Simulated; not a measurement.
An input:

```yaml
crystal:
  lattice:
    - [-1.4991761207, 1.4991761207, 1.4991761207]
    - [1.4991761207, -1.4991761207, 1.4991761207]
    - [1.4991761207, 1.4991761207, -1.4991761207]
  atoms:
    - { symbol: V, position: [0.0, 0.0, 0.0] }
hamiltonian:
  xc: pbe
  pseudopotentials:
    kind: paw
    paw:
      V: "pseudopotentials/V.paw"
basis:
  ecutwfc: 300
  fft_grid_basis: typed
kpoints:
  mp_grid: { grid: [15, 15, 15], shift: [0, 0, 0] }
magnetization:
  spin_polarized: false
scf:
  occupations: { method: fermi_dirac, width: 0.1 }
  lower_state_search: "off"
output:
  stress: true
```

Terminal output

```
Warning: basis.ecutwfc = 300 eV is below the records' recommended 420 eV, and the density's cutoff is lower with it unless basis.ecutrho_ratio is high enough to keep the records' density cutoff: compare with a run at a higher cutoff
Engine: dft, x86_64-unknown-linux-gnu
Pseudopotentials: kind: paw
Pseudopotential: V, paw, valence charge 13, recommended cutoff 420 eV (normal) 
Functional definition: PBE
  parameter kappa = 0.804
  parameter beta = 0.06672455060314922
  exchange = pbe_x(kappa = kappa, mu = beta*pi^2/3)
  correlation = pbe_c(beta = beta)
Crystal: 1 atoms, lattice volume = 13.478 Å³
Basis set: ecut = 300 eV, 141 PW (Γ)
Bands: 11, of which v1, the nominal top of the filled ones, is band 7 counted from 1 (6 counted from 0)
Symmetry: 48 space group operations
Space group: Im-3m (ITA 229), of the structure as read, at distance tolerance 2.4e-5 Å
k-points: 120 of 3375
Non-local potential: V, projectors of the file, l = 0: 3, l = 1: 2, l = 2: 3, l = 3: 1
PAW form: soft (Blöchl's): semilocal exchange-correlation on the pseudo side does not see the compensation charge
PAW one-centre angular grid: V, 590 points (default); XC on 64 Gauss nodes
Initial density: superposition of atomic densities (neutral atoms: chi_scale 0, normalization atom), corrected by the library's trained network
Initial wavefunctions: pseudopotential atomic-orbital guess
Functional: x = pbe(κ = 0.804, μ = 0.2195149727645171), c = pbe(β = 0.06672455060314922)
SCF iter   1: F=—  HF=-2912.271626 eV  |F-HF|=—  |Δ(HF+E_count)|=         —  Δρ=7.76e-3  dr2=1.84e-3  ethr=1.77e-3  ⟨swp⟩=4.0  Hψ=6642  notcnv=0
SCF iter   2: F=—  HF=-2912.269931 eV  |F-HF|=—  |Δ(HF+E_count)|=   1.69e-3  Δρ=5.47e-3  dr2=2.83e-3  ethr=1.42e-5  ⟨swp⟩=2.0  Hψ=3449  notcnv=0
SCF iter   3: F=—  HF=-2912.269783 eV  |F-HF|=—  |Δ(HF+E_count)|=   1.48e-4  Δρ=1.87e-3  dr2=2.02e-4  ethr=1.42e-5  ⟨swp⟩=2.3  Hψ=1790  notcnv=0
SCF iter   4: F=—  HF=-2912.269672 eV  |F-HF|=—  |Δ(HF+E_count)|=   1.11e-4  Δρ=1.74e-4  dr2=1.55e-6  ethr=1.56e-6  ⟨swp⟩=2.0  Hψ=2100  notcnv=0
SCF iter   5: F=—  HF=-2912.269677 eV  |F-HF|=—  |Δ(HF+E_count)|=   4.85e-6  Δρ=8.86e-6  dr2=9.89e-9  ethr=1.19e-8  ⟨swp⟩=1.1  Hψ=1352  notcnv=0
SCF iter   6: F=-2912.269677 eV  HF=-2912.269677 eV  |F-HF|=8.64e-12  |Δ(HF+E_count)|=   2.15e-9  Δρ=6.55e-7  dr2=1.20e-11  ethr=7.61e-11  ⟨swp⟩=1.9  Hψ=3841  notcnv=0
SCF 1 converged in 6 iterations: F = -2912.269677 eV  dr2 = 1.20e-11
SCF converged after 6 iterations
Free energy (F): -2912.269677 eV
Harris-Foulkes:  -2912.269677 eV  (|F-HF|=8.64e-12)
Internal energy: -2912.214692 eV  (E = F + TS)
E sigma→0 (E₀):  -2912.242184 eV
Entropy (-TS):   -0.054985 eV (-54.985 meV/atom)
Fermi energy:    16.525193 eV
--- Per-component energies (eV) ---
  E_band       = -145.288562
  E_kinetic    = 337.107799
  E_local      = -895.264497  (includes V_loc(G=0)·N_el)
  E_nonlocal   = -44.402141
  E_hartree    = 411.707769
  E_xc         = -130.558541
  E_vxc        = -165.519394  (∫ρ·V_xc dr)
  E_paw        = -1113.958211  (= ΣΔE_a)
  E_vpaw       = -200.626872  (= ΣTr[D̂ρ^β])
  E_aug_tail   = 0.001040  (compensation charges beyond the density's cutoff)
  E_ewald      = -1476.847910
  E_smearing   = -0.054985  (= −TS)
  E_closure    = 0.000000  (closes the sum)
  Σ components = -2912.269677   (vs F -2912.269677, Δ=0.00e0)
--- Stress (GPa, compression-positive) ---
       -0.334318      -0.000000      -0.000000
       -0.000000      -0.334318      -0.000000
        0.000000       0.000000      -0.334318
  P = ⅓ Tr σ = -0.3343 GPa (-3.343 kbar)
```

Launched by

```sh
dft run input.yaml --threads 1 --pin off --max-ram 3584MiB --backend cpu --events-out ev --progress --plain --runs-dir out
```

On 1 thread of Intel(R) Xeon(R) Platinum 8259CL CPU @ 2.50GHz (Skylake/Cascade Lake) (shared host) this took about 1.2 s of wall time and 1.2 s of CPU time.
